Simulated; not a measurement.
The elements of this relaxed trial crystal are hidden behind letters.

```
lattice vectors (Å)
   3.9385    0.0000    0.0000
  -1.9693    3.4109    0.0000
   0.0000    0.0000    7.0086
fractional positions
X 0.6667 0.3333 0.7500
X 0.3333 0.6667 0.2500
Z 0.0000 0.0000 0.0000
Z 0.0000 0.0000 0.5000
```

Level of theory: DFT PBE, scalar-relativistic, plane waves, PAW. Settings of the last relaxation (4-atom cell): 420 eV, 12×12×4 k points, Gaussian smearing of 0.02 eV, no spin polarisation.

| Item | Value |
| --- | --- |
| Space group | P6_3/mmc (No. 194) |
| Conventional cell | a = 3.939 Å, c = 7.009 Å |
| Volume per atom | 23.54 Å³ |
| Density | 2.54 g/cm³ |
| Formation energy | −2.030 eV/atom |
| Gap on the 12×12×4 mesh of the 4-atom cell | 1.95 eV |

Energies are uncorrected and count from the elements' standard states at the same level.

Question: X is an s-block element of period 4 and Z is a p-block element of period 3. Which elements are they?

Answer: X = Ca, Z = S, so the formula is CaS, here in the anti-nickel arsenide type. Density times volume gives a mean mass of 2.54 × 23.54/1.6605 = 36.0 u per atom, and this set has 36.1 u. Among the elements that the hints allow, noble gases aside, only these give it. Ca is surrounded by 6 S at 2.87 Å; S has 6 Ca at 2.87 Å.

Kohn–Sham gaps at this level usually fall short of measured ones. A later test with randomly moved atoms came back to the same energy, though modes that don't fit the test's cell weren't probed.

Wall-clock times with 4 atoms in the input, where recorded: PBE single point, 5.6 s; PBE cell relaxation, 60 s. They ran on one thread of Intel Xeon at 2.5 GHz (Skylake/Cascade Lake). Launch command: `dft run input.yaml --threads 1 --pin off --max-ram 2560MiB --backend cpu --events-out ev --progress --plain --runs-dir out`. The times give a sense of scale, and aren't a controlled comparison. The hosts were shared, so the times are rough. The program was a development build.
